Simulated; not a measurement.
**armchair GaN nanoribbon (N = 7, H edges): bands by functional and under strain**

Aim: is the armchair GaN nanoribbon (N = 7, H edges) a metal or a semiconductor?

Main program and level: unnamed code; DFT PBE, plane waves, PAW; relaxation of a wire's period, in the first sound run; inputs show where later runs differ.

## Step 1: Starting point

The cell holds 18 atoms: 7 Ga, 7 N and 4 H. Cell: a = 19.263 Å, b = 7.000 Å, c = 5.550 Å, α = 90.0°, β = 90.0°, γ = 90.0°. Vacuum lies along a and b. The structure's axis is c.

As a file:

```xyz
18
Lattice="19.2630 0.0000 0.0000 0.0000 7.0000 0.0000 0.0000 0.0000 5.5500" Properties=species:S:1:pos:R:3
Ga    4.8250    3.5000    0.0000
Ga    8.0293    3.5000    0.0000
Ga   11.2336    3.5000    0.0000
Ga   14.4379    3.5000    0.0000
N     4.8250    3.5000    1.8500
N     8.0293    3.5000    1.8500
N    11.2336    3.5000    1.8500
N    14.4379    3.5000    1.8500
H     3.9417    3.5000    2.3600
H    15.3212    3.5000    2.3600
Ga    6.4272    3.5000    2.7750
Ga    9.6315    3.5000    2.7750
Ga   12.8358    3.5000    2.7750
N     6.4272    3.5000    4.6250
N     9.6315    3.5000    4.6250
N    12.8358    3.5000    4.6250
H     3.5000    3.5000    4.7850
H    15.7629    3.5000    4.7850
```

## Step 2: Relaxing the period

Band widths follow the bond lengths, so the wire is relaxed first. The atoms and the third cell vector are free; the box across stays fixed as vacuum. A Fermi-Dirac smearing is set since the result may be a metal. The pressure printed is a third of the stress's trace over the whole box, vacuum included; only the stress along the axis is relaxed.

File input.yaml:

```yaml
crystal:
  lattice:
    - [19.263, 0.0, 0.0]
    - [0.0, 7.0, 0.0]
    - [0.0, 0.0, 5.55]
  atoms:
    - { symbol: Ga, position: [0.250481175, 0.5, 0.0] }
    - { symbol: Ga, position: [0.416825669, 0.5, 0.0] }
    - { symbol: Ga, position: [0.583170163, 0.5, 0.0] }
    - { symbol: Ga, position: [0.749514658, 0.5, 0.0] }
    - { symbol: "N", position: [0.250481175, 0.5, 0.333333333] }
    - { symbol: "N", position: [0.416825669, 0.5, 0.333333333] }
    - { symbol: "N", position: [0.583170163, 0.5, 0.333333333] }
    - { symbol: "N", position: [0.749514658, 0.5, 0.333333333] }
    - { symbol: H, position: [0.204624044, 0.5, 0.425225225] }
    - { symbol: H, position: [0.795371788, 0.5, 0.425225225] }
    - { symbol: Ga, position: [0.333653422, 0.5, 0.5] }
    - { symbol: Ga, position: [0.499997916, 0.5, 0.5] }
    - { symbol: Ga, position: [0.66634241, 0.5, 0.5] }
    - { symbol: "N", position: [0.333653422, 0.5, 0.833333333] }
    - { symbol: "N", position: [0.499997916, 0.5, 0.833333333] }
    - { symbol: "N", position: [0.66634241, 0.5, 0.833333333] }
    - { symbol: H, position: [0.181695478, 0.5, 0.862162162] }
    - { symbol: H, position: [0.818300354, 0.5, 0.862162162] }
kpoints:
  mp_grid: { grid: [1, 1, 15] }
scf:
  occupations: { method: fermi_dirac, width: 0.05 }
hamiltonian:
  xc: pbe
relax:
  cell: { fix: [a, b, alpha, beta, gamma] }
  max_steps: 60
```

Command:

```bash
dft run input.yaml --threads 8 --pin off --max-ram 16384MiB --backend cpu --events-out ev --progress --plain --runs-dir out
```

Numbers of over 12 decimals in the logs are rounded to 6 here.

The log of the run:

```text
Engine: dft, aarch64-unknown-linux-gnu
Pseudopotentials: kind: paw
Pseudopotential: Ga, paw, valence charge 13, recommended cutoff 420 eV (normal), Ga.paw
Pseudopotential: N, paw, valence charge 5, recommended cutoff 420 eV (normal), N.paw
Pseudopotential: H, paw, valence charge 1, recommended cutoff 420 eV (normal), H.paw
Functional definition: PBE
  parameter kappa = 0.804
  parameter beta = 0.066725
  exchange = pbe_x(kappa = kappa, mu = beta*pi^2/3)
  correlation = pbe_c(beta = beta)
Crystal: 18 atoms, lattice volume = 748.368 Å³
Basis set: ecut = 420 eV, 14621 PW (Γ), exchange–correlation on 270×96×80 points (8 copies of the dense FFT grid, shifted against one another)
Bands: 83, of which v1, the nominal top of the filled ones, is band 65 counted from 1 (64 counted from 0)
Symmetry: 4 space group operations
Space group: Pmm2 (ITA 25), of the structure as read, at distance tolerance 9.1e-5 Å
k-points: 8 of 15 (time reversal used)
Non-local potential: Ga, projectors of the file, l = 0: 2, l = 1: 2, l = 2: 3, l = 3: 1
Non-local potential: N, projectors of the file, l = 0: 2, l = 1: 2, l = 2: 1
Non-local potential: H, projectors of the file, l = 0: 2, l = 1: 1
PAW form: soft (Blöchl's): semilocal exchange-correlation on the pseudo side does not see the compensation charge
PAW one-centre angular grid: Ga, 590 points (default); XC on 64 Gauss nodes
PAW one-centre angular grid: N, 110 points (default); XC on 64 Gauss nodes
PAW one-centre angular grid: H, 110 points (default); XC on 64 Gauss nodes
Initial density: superposition of atomic densities (neutral atoms: chi_scale 0, normalization atom), corrected by the library's trained network
Initial wavefunctions: pseudopotential atomic-orbital guess
Functional: x = pbe(κ = 0.804, μ = 0.219515), c = pbe(β = 0.066725)
SCF iter   1: F=—  HF=-29233.615276 eV  |F-HF|=—  |Δ(HF+E_count)|=         —  Δρ=2.17e-3  dr2=2.57e-2  ethr=1.77e-3  ⟨swp⟩=6.2  Hψ=2917  notcnv=0  defer=8
preconditioner: auto → Resta (q_TF=auto, 2.038 Å⁻¹)  ε∞=2.1  [insulator: Δε(μ)=2.558 eV  Ē_g=14.847 eV  σ=0.050 eV  W_gap=1.00  n_scr=102 (ndim 8)  ℏωp=15.5 eV  f_vac=0.633  D(μ)=0.00/eV (n_scr^D=0)  ε∞_Penn≈2.1  vacuum switching on, ρ_ref=1.6e-2 e/Å³]
SCF iter   2: F=—  HF=-29233.627610 eV  |F-HF|=—  |Δ(HF+E_count)|=   1.23e-2  Δρ=9.43e-4  dr2=5.50e-3  ethr=1.98e-5  ⟨swp⟩=2.0  Hψ=994  notcnv=0  defer=102
SCF iter   3: F=—  HF=-29233.632402 eV  |F-HF|=—  |Δ(HF+E_count)|=   4.79e-3  Δρ=5.18e-4  dr2=1.53e-3  ethr=4.23e-6  ⟨swp⟩=2.0  Hψ=848  notcnv=0  defer=102
SCF iter   4: F=—  HF=-29233.633149 eV  |F-HF|=—  |Δ(HF+E_count)|=   7.47e-4  Δρ=1.21e-4  dr2=1.25e-4  ethr=1.17e-6  ⟨swp⟩=2.0  Hψ=1122  notcnv=0  defer=102
SCF iter   5: F=—  HF=-29233.633150 eV  |F-HF|=—  |Δ(HF+E_count)|=   8.29e-7  Δρ=6.57e-5  dr2=3.58e-5  ethr=9.63e-8  ⟨swp⟩=2.0  Hψ=1080  notcnv=0  defer=102
SCF iter   6: F=—  HF=-29233.633046 eV  |F-HF|=—  |Δ(HF+E_count)|=   1.04e-4  Δρ=1.86e-5  dr2=2.18e-6  ethr=2.75e-8  ⟨swp⟩=2.0  Hψ=848  notcnv=0  defer=102
SCF iter   7: F=—  HF=-29233.633050 eV  |F-HF|=—  |Δ(HF+E_count)|=   3.99e-6  Δρ=7.67e-6  dr2=3.49e-7  ethr=1.68e-9  ⟨swp⟩=2.0  Hψ=1082  notcnv=0  defer=102
SCF iter   8: F=-29233.633050 eV  HF=-29233.633050 eV  |F-HF|=4.54e-8  |Δ(HF+E_count)|=   2.32e-7  Δρ=1.67e-6  dr2=1.61e-8  ethr=7.69e-11  ⟨swp⟩=5.0  Hψ=2320  notcnv=0
SCF 1 converged in 8 iterations: F = -29233.633050 eV  dr2 = 1.61e-8
  greatest PAW one-centre occupation: 0.996 electrons in one spin orbital (limit 2), on the Ga atom at site 0 (counted from 0), in its partial waves of l = 2
relax step   1: F+E_penalty+E_count = -29233.63305010 eV  Δ(F+E_penalty+E_count) = +0.000e0 eV  max|allowed force component| = 5.340e-1 eV/Å  Δτ_max = 0.0000 Å  P = +0.185 GPa  Ω = 748.368 Å³  fix = [a, b, alpha, beta, gamma]  reactions: a +0.165, b +0.208 GPa  (8 SCF iters, dr2 threshold 1.00e-7 eV, accepted)
Crystal: 18 atoms, lattice volume = 749.771 Å³
Basis set: ecut = 420 eV, 14633 PW (Γ), exchange–correlation on 270×96×80 points (8 copies of the dense FFT grid, shifted against one another)
Initial density: handed on by an earlier stage of this run
Initial wavefunctions: those handed on with the density
iter 1 solved again at ethr=6.38e-5 eV; its pass at ethr=3.10e-3 eV (dr2=8.29e-2 eV) is discarded
SCF iter   1: F=—  HF=-29233.741868 eV  |F-HF|=—  |Δ(HF+E_count)|=         —  Δρ=3.89e-3  dr2=8.51e-2  ethr=6.38e-5  ⟨swp⟩=3.5  Hψ=2799  notcnv=0
preconditioner: auto → Resta (q_TF=auto, 2.037 Å⁻¹)  ε∞=2.1  [insulator: Δε(μ)=2.616 eV  Ē_g=14.825 eV  σ=0.050 eV  W_gap=1.00  n_scr=102 (ndim 8)  ℏωp=15.5 eV  f_vac=0.633  D(μ)=0.00/eV (n_scr^D=0)  ε∞_Penn≈2.1  vacuum switching on, ρ_ref=1.6e-2 e/Å³]
SCF iter   2: F=—  HF=-29233.720115 eV  |F-HF|=—  |Δ(HF+E_count)|=   2.18e-2  Δρ=1.85e-3  dr2=1.34e-2  ethr=6.38e-5  ⟨swp⟩=2.8  Hψ=999  notcnv=0
SCF iter   3: F=—  HF=-29233.718886 eV  |F-HF|=—  |Δ(HF+E_count)|=   1.23e-3  Δρ=8.38e-4  dr2=5.24e-3  ethr=1.03e-5  ⟨swp⟩=2.1  Hψ=1180  notcnv=0
SCF iter   4: F=—  HF=-29233.717927 eV  |F-HF|=—  |Δ(HF+E_count)|=   9.59e-4  Δρ=2.39e-4  dr2=2.72e-4  ethr=4.03e-6  ⟨swp⟩=2.0  Hψ=1182  notcnv=0
SCF iter   5: F=—  HF=-29233.717849 eV  |F-HF|=—  |Δ(HF+E_count)|=   7.81e-5  Δρ=7.55e-5  dr2=3.49e-5  ethr=2.09e-7  ⟨swp⟩=2.0  Hψ=927  notcnv=0
SCF iter   6: F=—  HF=-29233.717851 eV  |F-HF|=—  |Δ(HF+E_count)|=   2.05e-6  Δρ=2.51e-5  dr2=3.99e-6  ethr=2.68e-8  ⟨swp⟩=2.0  Hψ=940  notcnv=0
SCF iter   7: F=-29233.717852 eV  HF=-29233.717851 eV  |F-HF|=1.00e-7  |Δ(HF+E_count)|=   8.76e-7  Δρ=8.69e-6  dr2=4.76e-7  ethr=1.38e-9  ⟨swp⟩=5.0  Hψ=2155  notcnv=0
SCF 2 converged in 7 iterations: F = -29233.717852 eV  dr2 = 4.76e-7
relax step   2: F+E_penalty+E_count = -29233.71785156 eV  Δ(F+E_penalty+E_count) = -8.480e-2 eV  max|allowed force component| = 2.389e-1 eV/Å  Δτ_max = 0.0544 Å  P = +0.088 GPa  Ω = 749.771 Å³  energy of the carried Pulay correction = -9.875e-4 eV  fix = [a, b, alpha, beta, gamma]  reactions: a +0.051, b +0.207 GPa  (7 SCF iters, dr2 threshold 1.80e-6 eV, accepted)
Crystal: 18 atoms, lattice volume = 750.997 Å³
Basis set: ecut = 420 eV, 14673 PW (Γ), exchange–correlation on 270×96×80 points (8 copies of the dense FFT grid, shifted against one another)
iter 1 solved again at ethr=1.21e-5 eV; its pass at ethr=3.10e-3 eV (dr2=1.58e-2 eV) is discarded
SCF iter   1: F=—  HF=-29233.729987 eV  |F-HF|=—  |Δ(HF+E_count)|=         —  Δρ=1.53e-3  dr2=1.36e-2  ethr=1.21e-5  ⟨swp⟩=2.5  Hψ=2577  notcnv=0
preconditioner: auto → Resta (q_TF=auto, 2.037 Å⁻¹)  ε∞=2.1  [insulator: Δε(μ)=2.617 eV  Ē_g=14.813 eV  σ=0.050 eV  W_gap=1.00  n_scr=102 (ndim 8)  ℏωp=15.4 eV  f_vac=0.632  D(μ)=0.00/eV (n_scr^D=0)  ε∞_Penn≈2.1  vacuum switching on, ρ_ref=1.6e-2 e/Å³]
SCF iter   2: F=—  HF=-29233.726571 eV  |F-HF|=—  |Δ(HF+E_count)|=   3.42e-3  Δρ=6.79e-4  dr2=1.92e-3  ethr=1.04e-5  ⟨swp⟩=2.0  Hψ=848  notcnv=0
SCF iter   3: F=—  HF=-29233.726460 eV  |F-HF|=—  |Δ(HF+E_count)|=   1.11e-4  Δρ=3.47e-4  dr2=9.06e-4  ethr=1.48e-6  ⟨swp⟩=2.2  Hψ=1184  notcnv=0
SCF iter   4: F=—  HF=-29233.726236 eV  |F-HF|=—  |Δ(HF+E_count)|=   2.25e-4  Δρ=9.36e-5  dr2=3.75e-5  ethr=6.97e-7  ⟨swp⟩=2.0  Hψ=1178  notcnv=0
SCF iter   5: F=—  HF=-29233.726244 eV  |F-HF|=—  |Δ(HF+E_count)|=   7.72e-6  Δρ=2.89e-5  dr2=5.85e-6  ethr=2.89e-8  ⟨swp⟩=2.0  Hψ=928  notcnv=0
SCF iter   6: F=-29233.726243 eV  HF=-29233.726244 eV  |F-HF|=5.60e-7  |Δ(HF+E_count)|=   4.80e-7  Δρ=1.21e-5  dr2=1.15e-6  ethr=1.38e-9  ⟨swp⟩=5.0  Hψ=2351  notcnv=0
SCF 3 converged in 6 iterations: F = -29233.726243 eV  dr2 = 1.15e-6
  greatest PAW one-centre occupation: 0.996 electrons in one spin orbital (limit 2), on the Ga atom at site 3 (counted from 0), in its partial waves of l = 2
relax step   3: F+E_penalty+E_count = -29233.72624344 eV  Δ(F+E_penalty+E_count) = -8.392e-3 eV  max|allowed force component| = 5.142e-2 eV/Å  Δτ_max = 0.0231 Å  P = +0.068 GPa  Ω = 750.997 Å³  energy of the carried Pulay correction = -1.848e-3 eV  fix = [a, b, alpha, beta, gamma]  reactions: a +0.025, b +0.206 GPa  (6 SCF iters, dr2 threshold 1.80e-6 eV, accepted)
[...]
relax step   4: F+E_penalty+E_count = -29233.72640643 eV  Δ(F+E_penalty+E_count) = -1.630e-4 eV  max|allowed force component| = 1.191e-2 eV/Å  Δτ_max = 0.0034 Å  P = +0.067 GPa  Ω = 751.207 Å³  energy of the carried Pulay correction = -1.996e-3 eV  fix = [a, b, alpha, beta, gamma]  reactions: a -0.002, b +0.205 GPa  (6 SCF iters, dr2 threshold 1.65e-7 eV, accepted)
[...]
relax step   5: F+E_penalty+E_count = -29233.72642811 eV  Δ(F+E_penalty+E_count) = -2.168e-5 eV  max|allowed force component| = 1.270e-3 eV/Å  Δτ_max = 0.0009 Å  P = +0.070 GPa  Ω = 751.196 Å³  energy of the carried Pulay correction = -1.988e-3 eV  fix = [a, b, alpha, beta, gamma]  reactions: a +0.004, b +0.205 GPa  (5 SCF iters, dr2 threshold 8.87e-9 eV, accepted)
Initial wavefunctions: pseudopotential atomic-orbital guess (no wavefunctions were taken with the density)
iter 1 solved again at ethr=8.35e-8 eV; its pass at ethr=3.10e-3 eV (dr2=1.09e-4 eV) is discarded
SCF iter   1: F=—  HF=-29233.724557 eV  |F-HF|=—  |Δ(HF+E_count)|=         —  Δρ=6.92e-5  dr2=9.49e-7  ethr=8.35e-8  ⟨swp⟩=4.1  Hψ=5128  notcnv=0
preconditioner: auto → Resta (q_TF=auto, 2.037 Å⁻¹)  ε∞=2.1  [insulator: Δε(μ)=2.625 eV  Ē_g=14.810 eV  σ=0.050 eV  W_gap=1.00  n_scr=102 (ndim 8)  ℏωp=15.4 eV  f_vac=0.632  D(μ)=0.00/eV (n_scr^D=0)  ε∞_Penn≈2.1  vacuum switching on, ρ_ref=1.6e-2 e/Å³]
SCF iter   2: F=—  HF=-29233.727144 eV  |F-HF|=—  |Δ(HF+E_count)|=   2.59e-3  Δρ=3.47e-5  dr2=2.55e-7  ethr=7.30e-10  ⟨swp⟩=3.0  Hψ=1277  notcnv=0
SCF iter   3: F=—  HF=-29233.728402 eV  |F-HF|=—  |Δ(HF+E_count)|=   1.26e-3  Δρ=6.58e-6  dr2=9.01e-8  ethr=1.96e-10  ⟨swp⟩=3.0  Hψ=1337  notcnv=0
SCF iter   4: F=—  HF=-29233.728455 eV  |F-HF|=—  |Δ(HF+E_count)|=   5.28e-5  Δρ=9.90e-7  dr2=4.86e-9  ethr=6.93e-11  ⟨swp⟩=2.8  Hψ=1199  notcnv=0
SCF iter   5: F=—  HF=-29233.728457 eV  |F-HF|=—  |Δ(HF+E_count)|=   2.30e-6  Δρ=3.58e-7  dr2=1.07e-9  ethr=3.74e-12  ⟨swp⟩=3.0  Hψ=1234  notcnv=0
SCF iter   6: F=—  HF=-29233.728457 eV  |F-HF|=—  |Δ(HF+E_count)|=   9.22e-8  Δρ=2.23e-7  dr2=4.58e-10  ethr=1.00e-12  ⟨swp⟩=2.0  Hψ=1176  notcnv=0
SCF iter   7: F=-29233.728457 eV  HF=-29233.728457 eV  |F-HF|=2.11e-10  |Δ(HF+E_count)|=   2.06e-9  Δρ=6.53e-8  dr2=3.39e-11  ethr=1.00e-12  ⟨swp⟩=3.4  Hψ=2242  notcnv=0
SCF 6 converged in 7 iterations: F = -29233.728457 eV  dr2 = 3.39e-11
relax step   6: F+E_penalty+E_count = -29233.72845704 eV  Δ(F+E_penalty+E_count) = -2.029e-3 eV  max|allowed force component| = 1.271e-3 eV/Å  Δτ_max = 0.0000 Å  P = +0.073 GPa  Ω = 751.196 Å³  fix = [a, b, alpha, beta, gamma]  reactions: a -0.000, b +0.218 GPa  stress off target by 1.70e-3 GPa on what of the cell is left free  SCF on the basis re-selected at this cell (its energy is not comparable with the rows above)  (7 SCF iters)
basis re-selected at this cell: Δ(F+E_penalty+E_count) = -2.029e-3 eV, ΔP = +0.003 GPa vs the last step (what re-selecting the basis moved, of the pressure what is left beyond the Pulay correction that the steps carried, after the strain that the cell walked since its last selection, with what the two solves' SCF thresholds leave and, on support functions, any second-order correction that the steps lacked; it is no m [...]
SCF converged after 7 iterations
Free energy (F): -29233.728457 eV
Harris-Foulkes:  -29233.728457 eV  (|F-HF|=2.11e-10)
Internal energy: -29233.728457 eV  (E = F + TS)
E sigma→0 (E₀):  -29233.728457 eV
Fermi energy:    -0.803885 eV
--- Per-component energies (eV) ---
  E_band       = -1516.333674
  E_kinetic    = 1767.530005
  E_local      = -48919.650869  (includes V_loc(G=0)·N_el)
  E_nonlocal   = 3313.152597
  E_hartree    = 23165.137931
  E_xc         = -929.306370
  E_vxc        = -972.353163  (∫ρ·V_xc dr)
  E_paw        = -14827.851660  (= ΣΔE_a)
  E_vpaw       = -3035.282690  (= ΣTr[D̂ρ^β])
  E_aug_tail   = -0.005315  (compensation charges beyond the density's cutoff)
  E_ewald      = 7197.265224
  E_smearing   = -0.000000  (= −TS)
  E_closure    = -0.000000  (closes the sum)
  Σ components = -29233.728457   (vs F -29233.728457, Δ=0.00e0)
--- Forces (eV/Å), atoms counted from 1 ---
  atom   1  Ga     0.00106667     0.00000000     0.00003869
  atom   2  Ga     0.00048799     0.00000000    -0.00021109
  atom   3  Ga    -0.00048799     0.00000000    -0.00021109
  atom   4  Ga    -0.00106667     0.00000000     0.00003869
  atom   5  N     -0.00039423     0.00000000    -0.00010847
  atom   6  N     -0.00058925     0.00000000     0.00016749
  atom   7  N      0.00058925     0.00000000     0.00016749
  atom   8  N      0.00039423     0.00000000    -0.00010847
  atom   9  H     -0.00045722     0.00000000    -0.00044907
  atom  10  H      0.00045722     0.00000000    -0.00044907
  atom  11  Ga     0.00127077     0.00000000     0.00072226
  atom  12  Ga     0.00000000     0.00000000    -0.00014070
  atom  13  Ga    -0.00127077     0.00000000     0.00072226
  atom  14  N     -0.00097638     0.00000000    -0.00008571
  atom  15  N      0.00000000     0.00000000     0.00018093
  atom  16  N      0.00097638     0.00000000    -0.00008571
  atom  17  H     -0.00024544     0.00000000    -0.00009438
  atom  18  H      0.00024544     0.00000000    -0.00009438
  max |Σ_I F_I| component: 3.40e-7 eV/Å
--- Stress (GPa, compression-positive) ---
       -0.000143       0.000000       0.000000
        0.000000       0.218088       0.000000
        0.000000       0.000000       0.001705
  P = ⅓ Tr σ = 0.0732 GPa (0.732 kbar)
--- Relaxed structure (5 steps of the walk, 5 accepted, 1 SCFs on fresh bases) ---
  F+E_penalty+E_count = -29233.72845704 eV   max|allowed force component| = 1.271e-3 eV/Å   (the final SCF, on the basis selected at the relaxed cell)
  cell:  # Å, volume = 751.1964 Å³
    - [19.263, 0.0, 0.0]
    - [0.0, 7.0, 0.0]
    - [0.0, 0.0, 5.570979]
  atoms:
    - { symbol: Ga, position: [0.248683, 0.5, -0.00311772] }
    - { symbol: Ga, position: [0.416566, 0.5, 0.00416363] }
    - { symbol: Ga, position: [0.583434, 0.5, 0.00416363] }
    - { symbol: Ga, position: [0.751317, 0.5, -0.00311772] }
    - { symbol: N, position: [0.253587, 0.5, 0.325445] }
    - { symbol: N, position: [0.416836, 0.5, 0.337028] }
    - { symbol: N, position: [0.583164, 0.5, 0.337028] }
    - { symbol: N, position: [0.746413, 0.5, 0.325445] }
    - { symbol: H, position: [0.207971, 0.5, 0.417847] }
    - { symbol: H, position: [0.792029, 0.5, 0.417847] }
    - { symbol: Ga, position: [0.333890, 0.5, 0.504932] }
    - { symbol: Ga, position: [0.5, 0.5, 0.504001] }
    - { symbol: Ga, position: [0.666110, 0.5, 0.504932] }
    - { symbol: N, position: [0.332992, 0.5, 0.837455] }
    - { symbol: N, position: [0.5, 0.5, 0.837257] }
    - { symbol: N, position: [0.667008, 0.5, 0.837455] }
    - { symbol: H, position: [0.178323, 0.5, 0.859673] }
    - { symbol: H, position: [0.821677, 0.5, 0.859673] }
```

It took 35 s on 8 threads of Arm Neoverse V2, shared host; peak memory 2.3 GiB.

The steps of the relaxation:

| step | energy less that of the first step (eV) | largest force component (eV/Å) | pressure (GPa) | volume (Å³) |
| --- | --- | --- | --- | --- |
| 1 | 0.0000 | 0.5340 | 0.18 | 748.37 |
| 2 | -0.0848 | 0.2389 | 0.09 | 749.77 |
| 3 | -0.0932 | 0.0514 | 0.07 | 751.00 |
| 4 | -0.0934 | 0.0119 | 0.07 | 751.21 |
| 5 | -0.0934 | 0.0013 | 0.07 | 751.20 |
| 6* | -0.0954 | 0.0013 | 0.07 | 751.20 |

Relaxation steps marked * repeat the geometry before them on a plane-wave basis chosen anew for their cell, so energy and pressure can jump there.

The run keeps the 4 symmetry operations that it works with, so distortions that break them were not tested.

| cell as run | before | after | change |
| --- | --- | --- | --- |
| c (Å) | 5.550 | 5.571 | +0.4 % |

The atoms that moved most (Å, along periodic axes as changes of fractional coordinates times the final cell, across vacuum about the mean position):

| atom | dx | dy | dz | length |
| --- | --- | --- | --- | --- |
| H9 | 0.064 | 0.000 | -0.041 | 0.076 |
| H10 | -0.064 | 0.000 | -0.041 | 0.076 |
| N8 | -0.060 | 0.000 | -0.044 | 0.074 |
| N5 | 0.060 | 0.000 | -0.044 | 0.074 |
| H18 | 0.065 | 0.000 | -0.014 | 0.066 |
| H17 | -0.065 | 0.000 | -0.014 | 0.066 |
| Ga1 | -0.035 | 0.000 | -0.017 | 0.039 |
| Ga4 | 0.035 | 0.000 | -0.017 | 0.039 |

Final coordinates:

```xyz
18
Lattice="19.2630 0.0000 0.0000 0.0000 7.0000 0.0000 0.0000 0.0000 5.5710" Properties=species:S:1:pos:R:3
Ga    4.7904    3.5000   -0.0174
Ga    8.0243    3.5000    0.0232
Ga   11.2387    3.5000    0.0232
Ga   14.4726    3.5000   -0.0174
N     4.8848    3.5000    1.8130
N     8.0295    3.5000    1.8776
N    11.2335    3.5000    1.8776
N    14.3782    3.5000    1.8130
H     4.0061    3.5000    2.3278
H    15.2569    3.5000    2.3278
Ga    6.4317    3.5000    2.8130
Ga    9.6315    3.5000    2.8078
Ga   12.8313    3.5000    2.8130
N     6.4144    3.5000    4.6654
N     9.6315    3.5000    4.6643
N    12.8486    3.5000    4.6654
H     3.4350    3.5000    4.7892
H    15.8280    3.5000    4.7892
```

Numbers from this step:

- cell length along the wire: 5.571 Å

The cell's length comes to 5.571 Å with spin left out.

(Continued in part 2 of 4.)

[Logs are printed without paths, hosts, clocks, repeated set-up lines and the standing remarks that a program may print on its own settings, such as how far it seeks lower states.]

[Hosts, paths, dates, database ids (printed as entryN), source tags and the programs' standing remarks are cut or masked in the printed files.]
